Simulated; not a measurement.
rocksalt-structured EuO

The computed numbers are results of PBE+U (U_eff = 6 eV on Eu 4f), scalar-relativistic (collinear spin) in a plane-wave PAW code at 420 eV, Γ-centred 10×10×10 mesh, 0.05 eV Gaussian smearing; PAW files: the program's generated set soft_2.

```xyz
2
Lattice="0.0000 2.5883 2.5883 2.5883 0.0000 2.5883 2.5883 2.5883 0.0000" Properties=species:S:1:pos:R:3 pbc="T T T"
Eu    2.5883    2.5883    2.5883
O     0.0000    0.0000    0.0000
```

The start was a prototype's sites filled with these elements; the Crystallography Open Database holds the compound in this structure.

Magnetic state: ferromagnetic, site spin moments Eu 6.76; O -0.08 μB.

Cell and atoms are those of this level's equilibrium.

The cell has space group Fm-3m (read at 0.01 Å). In it the stress is 0.00, 0.00, 0.00, 0.00, 0.00, 0.00 GPa and the largest force component 0.000 eV/Å. Each change below starts from this cell, without further relaxation. Stress is in GPa, positive in compression, in the order xx, yy, zz, yz, xz, xy; energies are counted from the cell above.

**Question.** What happens when atom 2 (O) is moved by 0.20 Å along x?

**Answer.** The energy changes by 32.0 meV per cell, and the force on it along the shift is -0.393 eV/Å (−F/u = 1.97 eV/Å²). Stress: 3.67, -0.35, -0.35, 0.00, 0.00, 0.00. The gap on the mesh goes from 0.39 eV to 0.47 eV. Spin moments: Eu 6.67; O -0.09 μB.
| atom | Fx (eV/Å) | Fy | Fz |
| --- | --- | --- | --- |
| Eu1 | 0.393 | 0.000 | 0.000 |
| O2 | -0.393 | 0.000 | 0.000 |
In a harmonic crystal the energy would rise by −½F·u = ½ × 1.97 × 0.20² eV = 39.3 meV, close to the run's value; the rest is anharmonic or numerical.

**Question.** What stress follows from an engineering strain of -1 % in xy, atoms carried along?

**Answer.** 0.00, 0.00, -0.01, 0.00, 0.00, 0.54 GPa; the energy changes by 0.6 meV per cell.
The change of the stress over the strain gives a clamped-atom stiffness of about 54 GPa for this component.

**Question.** All atoms and the cell are disturbed at random:
```xyz
2
Lattice="0.0083 2.5498 2.5596 2.6252 -0.0113 2.5792 2.6074 2.5515 0.0066" Properties=species:S:1:pos:R:3 pbc="T T T"
Eu    2.6279    2.5097    2.6035
O    -0.0074    0.0353   -0.0309
```
Give the energy change, the stress and the forces.

**Answer.** 13.5 meV per cell; stress -0.64, 2.72, 2.02, 0.31, -0.54, 0.20 GPa. The gap on the mesh goes from 0.39 eV to 0.36 eV. Spin moments: Eu 6.72; O -0.09 μB.
```
atom  Fx (eV/Å)      Fy      Fz
 Eu1     -0.010   0.131  -0.100
  O2      0.010  -0.131   0.100
```

These numbers lack spin–orbit coupling. The run wasn't fully tested for a lower electronic state. Site moments are of spin, integrated over atomic spheres.

The europium moment fits divalent Eu with a half-filled 4f shell, and the small opposite moment on oxygen suggests weak covalent mixing. The gap of 0.39 eV is well below the measured one. In EuO it separates occupied 4f from empty, exchange-split 5d states, and the likely cause is that the semilocal functional places the 5d band too low relative to 4f, which a U on 4f alone need not correct.

Oxygen is driven back when displaced along x, so the cell shows no polar off-centring at that amplitude. The energy rise of 32.0 meV lies below the harmonic 39.3 meV, meaning that the restoring force grows faster than linearly. This probably reflects closed-shell repulsion from the europium being approached, in line with the compressive stress along x. Because both sites are inversion centres that survive a homogeneous strain, the shear stiffness of about 54 GPa has no internal-relaxation correction. With only ferromagnetic order computed, neither its preference over antiferromagnetic order nor the exchange coupling follows.

Cost: 4 timed runs behind this (inputs of 2 atoms) needed 2.2 to 13 s of wall time each, on 4 threads of AMD EPYC 9R45 (Zen 5). Launch command: `dft run input.yaml --threads 4 --pin off --max-ram 7168MiB --backend cpu --events-out ev --progress --plain --runs-dir out`. The hosts were shared, and the program was a development build.
